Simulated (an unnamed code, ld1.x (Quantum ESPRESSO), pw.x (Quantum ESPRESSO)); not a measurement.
**Equation-of-state test of one RRKJ potential (Mg)**

```
Element                 : Mg
Generator               : ld1.x (Quantum ESPRESSO) 7.5
Type                    : norm-conserving RRKJ (Kleinman–Bylander form)
Functional              : PBEsol
Relativity              : scalar-relativistic
Frozen core             : [Ne]
Valence charge          : 2
Reference configuration : 3s2 3p0
Partial waves           : 3s (bound): rc 2.20 bohr; 3p (bound, empty): rc 3.95 bohr; 3d channel at 0.1 Ry: rc 3.15 bohr
Local potential         : all-electron potential smoothed inside 1.85 bohr (lloc = -1)
Core correction         : a·sin(br)/r model core inside 1.95 bohr
rho0                    : 0.001
```

Atomic tests: cutoffs needed: 8 Ry and 12 Ry (the cutoffs (Ry, on a coarse ladder) from which the occupation-weighted sum of valence levels, in a spherical-Bessel basis at the reference potential, stays within 10 and 1 mRy of its value at 400 Ry); ghost test: no extra level below or beside the all-electron valence levels (s, p, d, f tested) (spherical-Bessel basis up to 400 Ry, 20 bohr box); largest excitation error: -22 meV (all-electron minus pseudo) for 3s0 3p1, out of 5 test configurations.

Crystal test: bcc Mg in pw.x 7.5, no spin, 13³ k-points, Fermi–Dirac smearing 0.01 Ry, cutoffs 50/200 Ry. The lattice is a test structure that the element need not adopt, and mesh and smearing are coarse.

pw.x input:

```
&control
  calculation='scf', prefix='x', pseudo_dir='./', outdir='./tmp', tstress=.true., disk_io='low'
/
&system
  ibrav=0, nat=1, ntyp=1, ecutwfc=50, ecutrho=200, nbnd=8,
  occupations='smearing', smearing='fd', degauss=0.01
/
&electrons
  conv_thr=1e-09, mixing_beta=0.4, electron_maxstep=70
/
ATOMIC_SPECIES
Mg 1.0 Mg.UPF
CELL_PARAMETERS angstrom
  -1.77702276 1.77702276 1.77702276
  1.77702276 -1.77702276 1.77702276
  1.77702276 1.77702276 -1.77702276
ATOMIC_POSITIONS crystal
Mg 0.0000 0.0000 0.0000
K_POINTS automatic
13 13 13 0 0 0
```

```bash
pw.x < Mg.scf.in > Mg.scf.out
```

Problem. How does the run end?

Solution. It converges; the pressure is -0.29 GPa against 0.16 GPa from all-electron LAPW. The largest radius (3.95 bohr) exceeds half the bond length (2.91 bohr), so the spheres overlap, which is one possible source of error among others. The log shows:

```
Message from routine setup:
     using ibrav=0 with symmetry is DISCOURAGED, use correct ibrav instead
     lattice parameter (alat)  =       5.8164  a.u.
     unit-cell volume          =     151.4731 (a.u.)^3
     number of electrons       =         2.00
     number of Kohn-Sham states=            8
     kinetic-energy cutoff     =      50.0000  Ry
     charge density cutoff     =     200.0000  Ry
     scf convergence threshold =      1.0E-09
     Exchange-correlation= PBESOL
     number of k points=    84  Fermi-Dirac smearing, width (Ry)=  0.0100
     iteration #  1     ecut=    50.00 Ry     beta= 0.40
     total energy              =      -1.96955811 Ry
     estimated scf accuracy    <       0.00419133 Ry
     iteration #  2     ecut=    50.00 Ry     beta= 0.40
     total energy              =      -1.96918936 Ry
     estimated scf accuracy    <       0.00144152 Ry
     iteration #  3     ecut=    50.00 Ry     beta= 0.40
     total energy              =      -1.96920276 Ry
     estimated scf accuracy    <       0.00000008 Ry
     iteration #  4     ecut=    50.00 Ry     beta= 0.40
     total energy              =      -1.96920289 Ry
     estimated scf accuracy    <       0.00000006 Ry
     iteration #  5     ecut=    50.00 Ry     beta= 0.40
     the Fermi energy is     3.7522 ev
!    total energy              =      -1.96920289 Ry
     estimated scf accuracy    <          4.7E-11 Ry
     smearing contrib. (-TS)   =      -0.00215316 Ry
     The total energy is F=E-TS. E is the sum of the following terms:
     one-electron contribution =       1.29657504 Ry
     hartree contribution      =       0.00486700 Ry
     xc contribution           =      -1.10104692 Ry
     ewald contribution        =      -2.16744486 Ry
     convergence has been achieved in   5 iterations
          total   stress  (Ry/bohr**3)                   (kbar)     P=       -2.85
```

Time and hardware: one of the runs behind this took 1 s of wall time on one thread of Arm Neoverse V2. The machine was shared, so the time is rough.
